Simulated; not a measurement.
**A plane-wave run on CsCrF$_{3}$**

input.yaml

```yaml
crystal:
  lattice:
    - [-0.448428, 6.075563, -0.006649]
    - [2.835428, 3.005654, 4.4839]
    - [2.795105, 3.012848, -4.463153]
  atoms:
    - { symbol: F, position: [0.977544, 0.247516, 0.238521] }
    - { symbol: F, position: [0.029556, 0.745146, 0.72009] }
    - { symbol: F, position: [0.516463, 0.205544, 0.820298] }
    - { symbol: F, position: [0.486299, 0.807667, 0.228489] }
    - { symbol: F, position: [0.420557, 0.356592, 0.284681] }
    - { symbol: F, position: [0.536166, 0.707193, 0.756714] }
    - { symbol: Cr, position: [0.513181, 0.520601, 0.5076] }
    - { symbol: Cs, position: [0.02428, 0.210734, 0.724121] }
    - { symbol: Cs, position: [0.998059, 0.757236, 0.268787] }
    - { symbol: Cr, position: [0.510098, 0.981097, 0.999611] }
kpoints:
  mp_grid: { grid: [4, 4, 4], shift: [0.5, 0.5, 0.5] }
magnetization:
  spin_polarized: false
scf:
  occupations: { method: fermi_dirac }
  lower_state_search: "off"
  max_iter: 200
hamiltonian:
  pseudopotentials: { kind: paw }
  xc: pbe
basis:
  ecutwfc: 420
  fft_grid_basis: typed
output:
  forces: true
  stress: true
  eigenvalues: true
  populations: true
  elf: true
  write_potential: true
  volumetric_format: npy
  dos:
    e_range: [-12, 8]
    de: 0.05
    projected: { site_lists: { Cr: [Cr], Cs: [Cs], F: [F] } }
checkpoint:
  read: saved_state
```

The saved state is an earlier solution for the same cell, perhaps on another mesh. 

Output (shortened):

```
Pseudopotentials: kind: paw
Pseudopotential: F, paw, valence charge 7, recommended cutoff 420 eV (normal), F.paw
Pseudopotential: Cr, paw, valence charge 14, recommended cutoff 420 eV (normal), Cr.paw
Pseudopotential: Cs, paw, valence charge 9, recommended cutoff 420 eV (normal), Cs.paw
Functional definition: PBE
  exchange = pbe_x(kappa = kappa, mu = beta*pi^2/3)
  correlation = pbe_c(beta = beta)
Crystal: 10 atoms, lattice volume = 165.103 Å³
Basis set: ecut = 420 eV, 3213 PW (Γ), exchange–correlation on 90×90×90 points (8 copies of the dense FFT grid, shifted against one another)
Bands: 54, of which v1, the nominal top of the filled ones, is band 44 counted from 1 (43 counted from 0)
Symmetry: 1 space group operations
Space group: P1 (ITA 1), of the structure as read, at distance tolerance 5.5e-5 Å
k-points: 32 of 64 (time reversal used)
Initial density: read from a saved state, or passed on in memory by an earlier SCF of this step, an earlier step, the calling program or the single point that the run made first
Functional: x = pbe(κ = 0.804, μ = 0.2195), c = pbe(β = 0.0667)
SCF iter   1: F=—  Δρ=2.07e-3  dr2=7.07e-3
SCF iter   2: F=—  Δρ=1.08e-3  dr2=7.79e-4
SCF iter   3: F=—  Δρ=6.49e-4  dr2=3.02e-4
SCF iter   4: F=—  Δρ=2.43e-4  dr2=4.42e-5
SCF iter   5: F=—  Δρ=9.74e-5  dr2=1.12e-5
SCF iter   6: F=—  Δρ=6.10e-5  dr2=5.57e-6
SCF iter   7: F=—  Δρ=4.55e-5  dr2=3.24e-6
SCF iter   8: F=—  Δρ=2.74e-5  dr2=1.37e-6
SCF iter   9: F=—  Δρ=2.02e-5  dr2=6.98e-7
SCF iter  10: F=—  Δρ=1.48e-5  dr2=4.73e-7
SCF iter  11: F=—  Δρ=1.46e-5  dr2=4.28e-7
SCF iter  12: F=—  Δρ=1.35e-5  dr2=1.72e-7
SCF iter  13: F=-22948.9744 eV  Δρ=6.04e-6  dr2=4.06e-8
Free energy (F): -22948.9744 eV
Harris-Foulkes:  -22948.9744 eV  (|F-HF|=1.01e-7)
Internal energy: -22948.3307 eV  (E = F + TS)
E sigma→0 (E₀):  -22948.6526 eV
Entropy (-TS):   -0.6438 eV (-64.376 meV/atom)
Fermi energy:    8.6949 eV
--- Per-component energies (eV) ---
  E_band       = -772.1314
  E_kinetic    = 2210.7870
  E_local      = -8517.3448  (includes V_loc(G=0)·N_el)
  E_nonlocal   = 669.4026
  E_hartree    = 3502.1383
  E_xc         = -1103.3792
  E_vxc        = -1218.0672  (∫ρ·V_xc dr)
  E_paw        = -13730.4412  (= ΣΔE_a)
  E_vpaw       = -921.1930  (= ΣTr[D̂ρ^β])
  E_aug_tail   = 0.0129  (compensation charges beyond the density's cutoff)
  E_ewald      = -5979.5062
  E_smearing   = -0.6438  (= −TS)
--- Forces (eV/Å), atoms counted from 1 ---
  atom   1  F      0.3151     0.1388    -0.0597
  atom   2  F      0.5561     0.3311    -0.6549
  atom   3  F     -0.1156    -0.3712     1.7094
  atom   4  F     -0.1288     0.2676    -2.1003
  atom   5  F     -0.9690     0.7845    -0.9663
  atom   6  F      0.4608     0.3976     0.2116
  atom   7  Cr    -0.7540    -1.5086     0.2254
  atom   8  Cs     0.7856     0.5080     0.1764
  atom   9  Cs    -0.0846    -0.5862     0.4591
  atom  10  Cr    -0.0655     0.0384     0.9992
--- Stress (GPa, compression-positive) ---
        0.4823       2.1902      -0.7503
        2.1902      -1.3754      -0.7226
       -0.7503      -0.7226       8.1199
  P = ⅓ Tr σ = 2.4089 GPa (24.089 kbar)
--- Löwdin populations: 10 sites ---
  site symbol       q [e]
     0      F      7.6123
     1      F      7.6186
     2      F      7.5515
     3      F      7.5431
     4      F      7.5954
     5      F      7.5046
     6     Cr     13.0800
     7     Cs      8.0975
     8     Cs      8.0964
     9     Cr     12.9445
  spilling = 0.0040 (of n_electrons = 88.0000)
```

Origin: a cell with some sites substituted, so it need not be a known compound. Caveats: no spin polarisation, so a magnetic state may lie lower; the k mesh is coarse if the cell is a metal; atoms or cell far from equilibrium.

The run behind this (10 atoms in its input) needed 27 s of wall time on 2 threads (processor not recorded). The program was a development build.
